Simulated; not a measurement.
# CoSi2 (Fm-3m): modes against biaxial strain in the (001) plane

Wanted: the shifts of the zone-centre modes of CoSi2 (Fm-3m) with strain.

Program: an electronic-structure code. Level of theory: DFT PBEsol, scalar-relativistic, plane waves, PAW; PAW set soft_1. Results are calculated unless marked as measured.

The database entry behind the starting cell differs from later determinations by our own check (0.1 to 0.3 % short, probably kX units), so it need not match the best structure at ambient conditions.

### Step 1. The structure

The structure is cubic, space group Fm-3m (No. 225). The conventional cell has a = 5.356 Å, b = 5.356 Å, c = 5.356 Å, α = 90.00°, β = 90.00°, γ = 90.00°. Si has 4 Co at 2.32 Å nearest. Nearest to Co lie 8 Si at 2.32 Å. Farther neighbours are not listed.

### Step 2. Bringing the structure to rest

The cell and atoms are relaxed, since residual forces and stress would shift the frequencies.

The input, input.yaml:

```yaml
crystal:
  lattice:
    - [0.0, 2.678, 2.678]
    - [2.678, 0.0, 2.678]
    - [2.678, 2.678, 0.0]
  atoms:
    - { symbol: Si, position: [0.25, 0.25, 0.25] }
    - { symbol: Si, position: [0.75, 0.75, 0.75] }
    - { symbol: Co, position: [0.0, 0.0, 0.0] }
kpoints:
  mp_grid: { grid: [14, 14, 14] }
hamiltonian:
  xc: pbesol
  pseudopotentials: { kind: paw, paw: { folder: soft_1 }, xc_functional: pbe }
scf:
  occupations: { method: gaussian, width: 0.1 }
output:
  forces: true
  stress: true
  eigenvalues: true
  write_density: true
  write_potential: true
  elf: true
  volumetric_format: npy
relax:
  adjacent_minimum: "off"
  f_tol: 0.005
  max_steps: 80
  cell: { stress_tol: 0.05 }
```

Launch:

```bash
> dft run input.yaml --threads 4 --pin off --max-ram 10240MiB --backend cpu --events-out ev --progress --plain --runs-dir out
```

Numbers of over 12 decimals in the logs are rounded to 6 here.

Output:

```text
Engine: dft, x86_64-unknown-linux-gnu
Pseudopotentials: kind: paw
Pseudopotential: Si, paw, valence charge 4, recommended cutoff 420 eV (normal), soft_1/Si.paw
Pseudopotential: Co, paw, valence charge 17, recommended cutoff 420 eV (normal), soft_1/Co.paw
Functional definition: PBEsol
  exchange = pbesol_x
  correlation = pbesol_c
Crystal: 3 atoms, lattice volume = 38.412 Å³
Basis set: ecut = 420 eV, 749 PW (Γ), exchange–correlation on 54×54×54 points (8 copies of the dense FFT grid, shifted against one another)
Bands: 17, of which v1, the nominal top of the filled ones, is band 13 counted from 1 (12 counted from 0)
Symmetry: 48 space group operations
Space group: Fm-3m (ITA 225), of the structure as read, at distance tolerance 3.4e-5 Å
k-points: 104 of 2744
Non-local potential: Si, projectors of the file, l = 0: 2, l = 1: 2, l = 2: 1
Non-local potential: Co, projectors of the file, l = 0: 3, l = 1: 2, l = 2: 3, l = 3: 1
PAW form: soft (Blöchl's): semilocal exchange-correlation on the pseudo side does not see the compensation charge
PAW frozen core: Si, regenerated for the run's functional, and the local potential with it (the file was generated under x = pbe(κ = 0.804, μ = 0.219515), c = pbe(β = 0.066725))
PAW frozen core: Co, regenerated for the run's functional, and the local potential with it (the file was generated under x = pbe(κ = 0.804, μ = 0.219515), c = pbe(β = 0.066725))
PAW one-centre angular grid: Si, 110 points (default); XC on 64 Gauss nodes
PAW one-centre angular grid: Co, 590 points (default); XC on 64 Gauss nodes
Initial density: superposition of atomic densities (chi_scale 0.1, normalization cell, long waves kept (reshape's long-wave potential 0.00 eV rms))
Initial wavefunctions: pseudopotential atomic-orbital guess
Functional: x = pbesol(κ = 0.804, μ = 0.123457), c = pbesol(β = 0.046)
SCF iter   1: F=—  HF=-6338.972903 eV  |F-HF|=—  |Δ(HF+E_count)|=         —  Δρ=1.40e-1  dr2=8.43e0  ethr=3.10e-3  ⟨swp⟩=5.5  Hψ=9161  notcnv=0
preconditioner: auto → Kerker (q_TF=auto, 2.540 Å⁻¹)  [metal: Δε(μ)=0.012 eV  Ē_g=8.735 eV  σ=0.100 eV  W_gap=0.07  n_scr=14 (ndim 8)  ℏωp=24.7 eV  f_vac=0.000  D(μ)=1.20/eV (n_scr^D=14)]
SCF iter   2: F=—  HF=-6338.209462 eV  |F-HF|=—  |Δ(HF+E_count)|=   7.63e-1  Δρ=5.93e-2  dr2=2.11e0  ethr=3.10e-3  ⟨swp⟩=2.5  Hψ=3549  notcnv=0  defer=41
SCF iter   3: F=—  HF=-6337.742307 eV  |F-HF|=—  |Δ(HF+E_count)|=   4.67e-1  Δρ=2.11e-2  dr2=2.40e-1  ethr=3.10e-3  ⟨swp⟩=2.2  Hψ=3052  notcnv=0  defer=41
SCF iter   4: F=—  HF=-6337.713230 eV  |F-HF|=—  |Δ(HF+E_count)|=   2.91e-2  Δρ=9.55e-3  dr2=2.56e-2  ethr=9.60e-4  ⟨swp⟩=2.0  Hψ=3000  notcnv=0  defer=39
SCF iter   5: F=—  HF=-6337.712333 eV  |F-HF|=—  |Δ(HF+E_count)|=   8.97e-4  Δρ=3.26e-3  dr2=5.33e-3  ethr=1.02e-4  ⟨swp⟩=1.1  Hψ=1829  notcnv=0  defer=39
SCF iter   6: F=—  HF=-6337.711629 eV  |F-HF|=—  |Δ(HF+E_count)|=   7.04e-4  Δρ=7.70e-4  dr2=4.06e-4  ethr=2.13e-5  ⟨swp⟩=1.1  Hψ=1766  notcnv=0  defer=39
SCF iter   7: F=—  HF=-6337.711637 eV  |F-HF|=—  |Δ(HF+E_count)|=   8.21e-6  Δρ=1.45e-4  dr2=1.34e-5  ethr=1.62e-6  ⟨swp⟩=2.4  Hψ=2538  notcnv=0  defer=39
SCF iter   8: F=—  HF=-6337.711630 eV  |F-HF|=—  |Δ(HF+E_count)|=   7.42e-6  Δρ=1.57e-5  dr2=1.59e-7  ethr=5.35e-8  ⟨swp⟩=2.1  Hψ=2195  notcnv=0  defer=39
SCF iter   9: F=-6337.711630 eV  HF=-6337.711630 eV  |F-HF|=2.00e-9  |Δ(HF+E_count)|=   3.52e-8  Δρ=2.90e-6  dr2=2.74e-9  ethr=4.00e-10  ⟨swp⟩=10.3  Hψ=12269  notcnv=0
SCF 1 converged in 9 iterations: F = -6337.711630 eV  dr2 = 2.74e-9
  greatest PAW one-centre occupation: 1.000 electrons in one spin orbital (limit 2), on the Co atom at site 2 (counted from 0), in its partial waves of l = 1
relax step   1: F+E_penalty+E_count = -6337.71162969 eV  Δ(F+E_penalty+E_count) = +0.000e0 eV  max|allowed force component| = 3.084e-17 eV/Å  Δτ_max = 0.0000 Å  P = -4.471 GPa  Ω = 38.412 Å³  (9 SCF iters, dr2 threshold 1.00e-7 eV, accepted)
Crystal: 3 atoms, lattice volume = 37.863 Å³
Basis set: ecut = 420 eV, 725 PW (Γ), exchange–correlation on 54×54×54 points (8 copies of the dense FFT grid, shifted against one another)
Initial density: handed on by an earlier stage of this run
Initial wavefunctions: those handed on with the density
iter 1 solved again at ethr=2.96e-6 eV; its pass at ethr=3.10e-3 eV (dr2=7.39e-4 eV) is discarded
SCF iter   1: F=—  HF=-6337.722904 eV  |F-HF|=—  |Δ(HF+E_count)|=         —  Δρ=1.23e-3  dr2=7.91e-4  ethr=2.96e-6  ⟨swp⟩=1.5  Hψ=10266  notcnv=0
preconditioner: auto → Kerker (q_TF=auto, 2.546 Å⁻¹)  [metal: Δε(μ)=0.090 eV  Ē_g=8.269 eV  σ=0.100 eV  W_gap=0.40  n_scr=14 (ndim 8)  ℏωp=24.9 eV  f_vac=0.000  D(μ)=1.03/eV (n_scr^D=8)]
SCF iter   2: F=—  HF=-6337.722819 eV  |F-HF|=—  |Δ(HF+E_count)|=   8.51e-5  Δρ=7.86e-4  dr2=3.69e-4  ethr=2.96e-6  ⟨swp⟩=1.0  Hψ=1768  notcnv=0
SCF iter   3: F=—  HF=-6337.722732 eV  |F-HF|=—  |Δ(HF+E_count)|=   8.72e-5  Δρ=1.96e-4  dr2=2.10e-5  ethr=1.48e-6  ⟨swp⟩=1.8  Hψ=2367  notcnv=0
SCF iter   4: F=—  HF=-6337.722723 eV  |F-HF|=—  |Δ(HF+E_count)|=   8.74e-6  Δρ=1.10e-4  dr2=4.15e-6  ethr=8.40e-8  ⟨swp⟩=2.1  Hψ=2310  notcnv=0
SCF iter   5: F=—  HF=-6337.722724 eV  |F-HF|=—  |Δ(HF+E_count)|=   6.61e-7  Δρ=3.40e-5  dr2=5.54e-7  ethr=1.66e-8  ⟨swp⟩=1.0  Hψ=1768  notcnv=0
SCF iter   6: F=-6337.722724 eV  HF=-6337.722724 eV  |F-HF|=3.97e-10  |Δ(HF+E_count)|=   1.21e-7  Δρ=7.44e-6  dr2=2.58e-8  ethr=1.20e-9  ⟨swp⟩=8.9  Hψ=11223  notcnv=0
SCF 2 converged in 6 iterations: F = -6337.722724 eV  dr2 = 2.58e-8
relax step   2: F+E_penalty+E_count = -6337.72272372 eV  Δ(F+E_penalty+E_count) = -1.109e-2 eV  max|allowed force component| = 4.009e-17 eV/Å  Δτ_max = 0.0000 Å  P = -1.884 GPa  Ω = 37.863 Å³  energy of the carried Pulay correction = +1.581e-4 eV  (6 SCF iters, dr2 threshold 3.00e-7 eV, accepted)
Crystal: 3 atoms, lattice volume = 37.474 Å³
iter 1 solved again at ethr=1.74e-6 eV; its pass at ethr=3.10e-3 eV (dr2=4.35e-4 eV) is discarded
SCF iter   1: F=—  HF=-6337.725145 eV  |F-HF|=—  |Δ(HF+E_count)|=         —  Δρ=8.89e-4  dr2=4.06e-4  ethr=1.74e-6  ⟨swp⟩=2.0  Hψ=10278  notcnv=0
preconditioner: auto → Kerker (q_TF=auto, 2.550 Å⁻¹)  [metal: Δε(μ)=0.092 eV  Ē_g=8.343 eV  σ=0.100 eV  W_gap=0.41  n_scr=14 (ndim 8)  ℏωp=25.0 eV  f_vac=0.000  D(μ)=1.02/eV (n_scr^D=8)]
SCF iter   2: F=—  HF=-6337.725104 eV  |F-HF|=—  |Δ(HF+E_count)|=   4.14e-5  Δρ=5.71e-4  dr2=1.91e-4  ethr=1.62e-6  ⟨swp⟩=1.0  Hψ=1768  notcnv=0
SCF iter   3: F=—  HF=-6337.725046 eV  |F-HF|=—  |Δ(HF+E_count)|=   5.81e-5  Δρ=1.40e-4  dr2=1.06e-5  ethr=7.64e-7  ⟨swp⟩=1.8  Hψ=2375  notcnv=0
SCF iter   4: F=—  HF=-6337.725047 eV  |F-HF|=—  |Δ(HF+E_count)|=   7.84e-7  Δρ=8.16e-5  dr2=2.21e-6  ethr=4.25e-8  ⟨swp⟩=2.1  Hψ=2343  notcnv=0
iter 5 did not close the SCF: its close was put off for the readings that it lacked (scf_convergence_deferred on its scf_iter line)
SCF iter   5: F=-6337.725047 eV  HF=-6337.725047 eV  |F-HF|=1.48e-8  |Δ(HF+E_count)|=   3.35e-7  Δρ=2.40e-5  dr2=2.83e-7  ethr=8.83e-9  ⟨swp⟩=1.0  Hψ=1768  notcnv=0
SCF iter   6: F=-6337.725047 eV  HF=-6337.725047 eV  |F-HF|=3.90e-10  |Δ(HF+E_count)|=   6.45e-8  Δρ=5.56e-6  dr2=1.43e-8  ethr=1.13e-9  ⟨swp⟩=6.3  Hψ=10571  notcnv=0
SCF 3 converged in 6 iterations: F = -6337.725047 eV  dr2 = 1.43e-8
relax step   3: F+E_penalty+E_count = -6337.72504709 eV  Δ(F+E_penalty+E_count) = -2.323e-3 eV  max|allowed force component| = 1.049e-16 eV/Å  Δτ_max = 0.0000 Å  P = +0.085 GPa  Ω = 37.474 Å³  energy of the carried Pulay correction = +2.717e-4 eV  (6 SCF iters, dr2 threshold 3.00e-7 eV, accepted)
[...]
relax step   4: F+E_penalty+E_count = -6337.72504663 eV  Δ(F+E_penalty+E_count) = +4.564e-7 eV  max|allowed force component| = 8.943e-17 eV/Å  Δτ_max = 0.0000 Å  P = +0.000 GPa  Ω = 37.490 Å³  energy of the carried Pulay correction = +2.670e-4 eV  (6 SCF iters, accepted)
Initial wavefunctions: pseudopotential atomic-orbital guess (no wavefunctions were taken with the density)
iter 1 solved again at ethr=8.16e-7 eV; its pass at ethr=3.10e-3 eV (dr2=2.04e-4 eV) is discarded
SCF iter   1: F=—  HF=-6337.724789 eV  |F-HF|=—  |Δ(HF+E_count)|=         —  Δρ=2.68e-5  dr2=3.49e-8  ethr=8.16e-7  ⟨swp⟩=3.1  Hψ=13650  notcnv=0
eigensolver tolerance schedule: the retry pair's looser diagonalisation over-reported the residual by 5846.69 of it (diagonalisation noise at an unbounded share of the residual, at the tolerance the schedule requests for it); recorded, not acted on — ethr = c·dr2/N_el stays at c = 1.0e-1
SCF iter   2: F=—  HF=-6337.724779 eV  |F-HF|=—  |Δ(HF+E_count)|=   1.02e-5  Δρ=2.02e-5  dr2=7.32e-8  ethr=1.39e-10  ⟨swp⟩=2.6  Hψ=3365  notcnv=0
SCF iter   3: F=—  HF=-6337.724779 eV  |F-HF|=—  |Δ(HF+E_count)|=  9.38e-10  Δρ=4.22e-6  dr2=2.11e-9  ethr=1.39e-10  ⟨swp⟩=1.7  Hψ=2136  notcnv=0
SCF iter   4: F=—  HF=-6337.724779 eV  |F-HF|=—  |Δ(HF+E_count)|=  5.58e-10  Δρ=1.05e-6  dr2=1.88e-10  ethr=8.44e-12  ⟨swp⟩=2.1  Hψ=2509  notcnv=0
SCF iter   5: F=—  HF=-6337.724779 eV  |F-HF|=—  |Δ(HF+E_count)|=  1.33e-10  Δρ=4.12e-7  dr2=4.58e-11  ethr=1.00e-12  ⟨swp⟩=1.1  Hψ=1933  notcnv=0
SCF iter   6: F=-6337.724779 eV  HF=-6337.724779 eV  |F-HF|=0.00e0  |Δ(HF+E_count)|=  1.82e-12  Δρ=9.86e-8  dr2=2.88e-12  ethr=1.00e-12  ⟨swp⟩=5.3  Hψ=6830  notcnv=0
SCF 5 converged in 6 iterations: F = -6337.724779 eV  dr2 = 2.88e-12
relax step   5: F+E_penalty+E_count = -6337.72477855 eV  Δ(F+E_penalty+E_count) = +2.681e-4 eV  max|allowed force component| = 1.480e-16 eV/Å  Δτ_max = 0.0000 Å  P = +0.003 GPa  Ω = 37.490 Å³  stress off target by 2.92e-3 GPa  SCF on the basis re-selected at this cell (its energy is not comparable with the rows above)  (6 SCF iters)
basis re-selected at this cell: Δ(F+E_penalty+E_count) = +2.681e-4 eV, ΔP = +0.003 GPa vs the last step (what re-selecting the basis moved, of the pressure what is left beyond the Pulay correction that the steps carried, after the strain that the cell walked since its last selection, with what the two solves' SCF thresholds leave and, on support functions, any second-order correction that the steps lacked; it is no m [...]
SCF converged after 6 iterations
Free energy (F): -6337.724779 eV
Harris-Foulkes:  -6337.724779 eV  (|F-HF|=0.00e0)
Internal energy: -6337.719665 eV  (E = F + TS)
E sigma→0 (E₀):  -6337.722222 eV
Entropy (-TS):   -0.005114 eV (-1.705 meV/atom)
Fermi energy:    13.182152 eV
--- Per-component energies (eV) ---
  E_band       = -277.305279
  E_kinetic    = 385.889935
  E_local      = -3883.204834  (includes V_loc(G=0)·N_el)
  E_nonlocal   = 481.162434
  E_hartree    = 1760.951915
  E_xc         = -208.815467
  E_vxc        = -221.187919  (∫ρ·V_xc dr)
  E_paw        = -2536.623723  (= ΣΔE_a)
  E_vpaw       = -561.868615  (= ΣTr[D̂ρ^β])
  E_aug_tail   = 0.000013  (compensation charges beyond the density's cutoff)
  E_ewald      = -2337.331479
  E_core_change = 0.251541  (= ΣΔE_core)
  E_smearing   = -0.005114  (= −TS)
  E_closure    = -0.000000  (closes the sum)
  Σ components = -6337.724779   (vs F -6337.724779, Δ=0.00e0)
--- Forces (eV/Å), atoms counted from 1 ---
  atom   1  Si     0.00000000     0.00000000     0.00000000
  atom   2  Si    -0.00000000    -0.00000000    -0.00000000
  atom   3  Co     0.00000000    -0.00000000     0.00000000
  max |Σ_I F_I| component: 3.24e-17 eV/Å
--- Stress (GPa, compression-positive) ---
        0.002920      -0.000000      -0.000000
       -0.000000       0.002920      -0.000000
       -0.000000      -0.000000       0.002920
  P = ⅓ Tr σ = 0.0029 GPa (0.029 kbar)
--- Band table (eV; the first three rows and the last of 104) ---
  k-point 0: bands = [... 9 lower, 11.1793, 14.1813, 16.5892, 16.5892, 16.5892, 16.7069, 16.7069, 16.7069]
  k-point 1: bands = [... 9 lower, 11.1544, 14.2287, 15.3834, 15.9914, 15.9914, 17.3394, 17.3394, 17.9927]
  k-point 2: bands = [... 9 lower, 11.0946, 13.6832, 15.0370, 15.3580, 15.3580, 17.7023, 17.7023, 18.4057]
  k-point 103: bands = [... 9 lower, 10.9051, 11.1293, 11.6527, 12.4396, 16.3528, 17.5761, 18.4570, 20.4280]
--- Relaxed structure (4 steps of the walk, 4 accepted, 1 SCFs on fresh bases) ---
  F+E_penalty+E_count = -6337.72477855 eV   max|allowed force component| = 1.480e-16 eV/Å   (the final SCF, on the basis selected at the relaxed cell)
  cell:  # Å, volume = 37.4899 Å³
    - [0, 2.656408, 2.656408]
    - [2.656408, 0, 2.656408]
    - [2.656408, 2.656408, 0]
  atoms:
    - { symbol: Si, position: [0.25, 0.25, 0.25] }
    - { symbol: Si, position: [0.75, 0.75, 0.75] }
    - { symbol: Co, position: [0, 0, 0] }
```

The job ended after 24 s (4 threads of Intel Xeon at 2.50GHz (Skylake/Cascade Lake), shared host; peak memory 0.42 GiB; 47 s of CPU time).

This run has no spin polarisation, although Co can carry a moment.

Relaxation path:

```csv
step,energy less that of the first step (eV),largest force component (eV/Å),pressure (GPa),volume (Å³)
1,0.0000,0.0000,-4.47,38.41
2,-0.0111,0.0000,-1.88,37.86
3,-0.0134,0.0000,0.08,37.47
4,-0.0134,0.0000,0.00,37.49
5*,-0.0131,0.0000,0.00,37.49
```

Relaxation steps marked * repeat the geometry before them on a plane-wave basis chosen anew for their cell, so energy and pressure can jump there.

The run keeps the 48 symmetry operations that it works with, so distortions that break them were not tested.

```csv
"conventional cell, symmetrised",before,after,change
a (Å),5.356,5.313,-0.8 %
b (Å),5.356,5.313,-0.8 %
c (Å),5.356,5.313,-0.8 %
volume (Å³/atom),12.80,12.50,-2.4 %
```

Final coordinates:

```xyz
3
Lattice="0.0000 2.6564 2.6564 2.6564 0.0000 2.6564 2.6564 2.6564 0.0000" Properties=species:S:1:pos:R:3 pbc="T T T"
Si    1.3282    1.3282    1.3282
Si    3.9846    3.9846    3.9846
Co    0.0000    0.0000    0.0000
```

This step gave:

* pressure: 0.002920 GPa
* volume per atom: 12.50 Å³
* gap on the k-mesh: 0 eV

Valence density in the ac plane of a cell with a along [110], b along [-110] and c along [001] of the cube at fractional y = 0.000, with atoms of Si and Co within 0.2 Å of it. It is the smooth field of the valence electrons, not physical close to the nuclei.

Ten steps, logarithmic in the rise over the least value, from '0' (0 e/Å³) to '9' (38 e/Å³), each cell a mean:
```
962111112698411111148
431111111344211111124
111110111111111001111
001100011000111001110
000111110000001111000
000011100000001111000
000011100000000110000
000011100000001110000
000111100000001111000
000100010000011001100
111100011111111001111
221111111222111111112
642111112466311111136
973111113798411111259
```
Columns run along a (7.5 Å), rows up along c (5.3 Å), edges of the conventional cell, whose origin can differ from the input's. Atoms in or near the plane, at fractional coordinates: Si at (0.25, 0.25), Si at (0.75, 0.25), Si at (0.25, 0.75), Si at (0.75, 0.75), Co at (0.00, 0.00), Co at (0.50, 0.00).

Electrostatic potential energy in the ac plane of a cell with a along [110], b along [-110] and c along [001] of the cube at fractional y = 0.000, with atoms of Si and Co within 0.2 Å of it. With pseudopotentials it is smooth inside the atoms' cores, unlike the true potential.

Ten even steps from '0' (-32 eV) to '9' (16 eV), each cell a mean:
```
005888885000278888720
247743477423675336862
888424248888862332788
998337338999962662699
998522258999973223799
999865689999997557999
999988899999999889999
999988899999998888999
999743479999985336899
998424248999962332799
998337338999862662689
678522258756873223786
026865686200487557840
005888884000178888710
```
Columns run along a (7.5 Å; values clipped at the 3rd and 97th percentile), rows up along c (5.3 Å), edges of the conventional cell, whose origin can differ from the input's. Atoms in or near the plane, at fractional coordinates: Si at (0.25, 0.25), Si at (0.75, 0.25), Si at (0.25, 0.75), Si at (0.75, 0.75), Co at (0.00, 0.00), Co at (0.50, 0.00).

ELF in the ac plane of a cell with a along [110], b along [-110] and c along [001] of the cube at fractional y = 0.000, with atoms of Si and Co within 0.2 Å of it. It is the smooth field of the valence electrons, not physical close to the nuclei.

Values, 8 rows by 16 columns, each cell a mean:
```
0.45 0.28 0.48 0.65 0.63 0.57 0.31 0.39 0.45 0.28 0.48 0.65 0.63 0.57 0.31 0.39
0.26 0.44 0.63 0.42 0.39 0.57 0.54 0.29 0.26 0.44 0.63 0.42 0.39 0.57 0.54 0.29
0.19 0.32 0.41 0.36 0.37 0.39 0.38 0.22 0.19 0.32 0.41 0.36 0.37 0.39 0.38 0.22
0.03 0.11 0.34 0.58 0.63 0.44 0.17 0.05 0.03 0.11 0.34 0.58 0.63 0.44 0.17 0.05
0.05 0.14 0.36 0.56 0.59 0.44 0.20 0.07 0.05 0.14 0.36 0.56 0.59 0.44 0.20 0.07
0.24 0.40 0.46 0.33 0.34 0.39 0.46 0.28 0.24 0.40 0.46 0.33 0.34 0.39 0.46 0.28
0.26 0.39 0.64 0.49 0.43 0.63 0.50 0.26 0.26 0.39 0.64 0.49 0.43 0.63 0.50 0.26
0.56 0.30 0.41 0.64 0.66 0.53 0.27 0.46 0.56 0.30 0.41 0.64 0.66 0.53 0.27 0.46
```
Columns run along a (7.5 Å), rows up along c (5.3 Å), edges of the conventional cell, whose origin can differ from the input's. Atoms in or near the plane, at fractional coordinates: Si at (0.25, 0.25), Si at (0.75, 0.25), Si at (0.25, 0.75), Si at (0.75, 0.75), Co at (0.00, 0.00), Co at (0.50, 0.00).

In this step the volume went from 12.80 to 12.50 Å³/atom.

### Step 3. Tight relaxation

Phonons need small forces and stress, so the relaxation is finished with tight tolerances on 16×16×16 k points.

The input, input.yaml:

```yaml
crystal:
  lattice:
    - [0.0, 2.656408274, 2.656408274]
    - [2.656408274, 0.0, 2.656408274]
    - [2.656408274, 2.656408274, 0.0]
  atoms:
    - { symbol: Si, position: [0.25, 0.25, 0.25] }
    - { symbol: Si, position: [0.75, 0.75, 0.75] }
    - { symbol: Co, position: [0.0, 0.0, 0.0] }
kpoints:
  mp_grid: { grid: [16, 16, 16] }
hamiltonian:
  xc: pbesol
  pseudopotentials: { kind: paw, paw: { folder: soft_1 }, xc_functional: pbe }
scf:
  occupations: { method: methfessel_paxton, width: 0.2 }
output:
  forces: true
  stress: true
  eigenvalues: true
relax:
  adjacent_minimum: "off"
  f_tol: 0.001
  max_steps: 60
  cell: { stress_tol: 0.01 }
```

Output:

```text
[...]
Crystal: 3 atoms, lattice volume = 37.490 Å³
Basis set: ecut = 420 eV, 725 PW (Γ), exchange–correlation on 54×54×54 points (8 copies of the dense FFT grid, shifted against one another)
Bands: 17, of which v1, the nominal top of the filled ones, is band 13 counted from 1 (12 counted from 0)
Symmetry: 48 space group operations
[...]
k-points: 145 of 4096
[...]
k-point 144: bands = [... 9 lower, 10.7892, 11.1326, 11.6582, 12.4727, 16.9269, 16.9269, 18.9635, 19.8477]
--- Relaxed structure (3 steps of the walk, 3 accepted, 1 SCFs on fresh bases) ---
[...]
cell:  # Å, volume = 37.4843 Å³
    - [0, 2.656275, 2.656275]
    - [2.656275, 0, 2.656275]
    - [2.656275, 2.656275, 0]
  atoms:
    - { symbol: Si, position: [0.25, 0.25, 0.25] }
    - { symbol: Si, position: [0.750000, 0.750000, 0.750000] }
    - { symbol: Co, position: [0, 0, 0] }
[key lines of the parts left out:]
SCF converged after 9 iterations
Free energy (F): -6337.721802 eV
Fermi energy:    13.149055 eV
P = ⅓ Tr σ = 0.0001 GPa (0.001 kbar)
```

Elapsed: 22 s, on 4 threads; peak memory 0.43 GiB; 47 s of CPU time.

Little changed from the start: no atom moved by 0.005 Å and no cell edge by 0.1 %.

This step gave:

- pressure: 9.37e-5 GPa
- volume per atom: 12.49 Å³

The forces vanish by symmetry and the pressure is 0.000 GPa, within the tolerances set. The cell now holds 12.49 Å³/atom.

(Continued in part 2 of 2.)

[Logs are printed without paths, hosts, clocks, repeated set-up lines and the standing remarks that a program may print on its own settings, such as how far it seeks lower states.]

[Hosts, paths, dates, database ids (printed as entryN), source tags and the programs' standing remarks are cut or masked in the printed files.]
